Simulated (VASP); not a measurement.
# AlAs: band structure with PBE

AlAs:

```
Al As
1.0
     4.01340    0.00000    0.00000
     0.00000    5.67580    0.00000
     0.00000    0.00000    4.15188
Al As
2 2
Direct
  0.00000 0.00000 0.00000
  0.50000 0.50000 0.50000
  0.00000 0.25000 0.50000
  0.50000 0.75000 0.00000
```

The cell was built by a generator and isn't the measured one.

```
Program                : VASP 6.6.1
Task                   : band structure
Functional             : PBE
Potentials or basis    : VASP PAW PBE potentials, release 64 (Al, As)
Cutoff                 : 520 eV
k mesh                 : 8 × 6 × 8
Occupations            : gaussian, width 0.02 eV
Spin                   : no spin polarisation
Further INCAR settings : ALGO = Fast; EDIFF = 1e-06
```

```json
{
  "Band gap on the k mesh": "1.37 eV",
  "Band gap along the path": "1.37 eV"
}
```

Levels at the corners of the path, in eV from the valence-band top:
```
point  band 6  band 7  band 8  band 9  band 10  band 11
    Γ   -0.12   -0.02    0.00    1.37     1.66     2.19
    X   -2.76   -0.91   -0.91    3.32     3.32     5.79
    X   -2.76   -0.91   -0.91    3.32     3.32     5.78
    M   -2.09   -2.09   -2.09    1.49     1.49     2.29
    M   -2.09   -2.09   -2.09    1.49     1.49     2.29
    Γ   -0.12   -0.02    0.00    1.37     1.66     2.19
    Γ   -0.12   -0.02    0.00    1.37     1.66     2.19
    Z   -1.50   -1.26   -1.26    2.46     2.46     3.65
    Z   -1.50   -1.26   -1.26    2.46     2.46     3.65
    R   -0.84   -0.71   -0.71    2.07     2.07     4.60
    R   -0.84   -0.71   -0.71    2.07     2.07     4.60
    A   -3.06   -2.73   -2.73    4.37     4.37     5.49
    A   -3.06   -2.73   -2.73    4.37     4.37     5.49
    Z   -1.50   -1.26   -1.26    2.46     2.46     3.65
    X   -2.76   -0.91   -0.91    3.32     3.32     5.78
    R   -0.84   -0.71   -0.71    2.07     2.07     4.60
    M   -2.09   -2.09   -2.09    1.49     1.49     2.29
    A   -3.06   -2.73   -2.73    4.37     4.37     5.49
```

Run time: 23 s on 4 MPI ranks on Intel(R) Xeon(R) 6975P-C (Granite Rapids), with other jobs on the host, peak memory 0.26 GiB a rank.

Caveat: the log is that of the step along the path at fixed density, whose energy, stress, charges and moments have no meaning. Expect the measured gap to be larger: semilocal functionals such as PBE lack the derivative discontinuity.
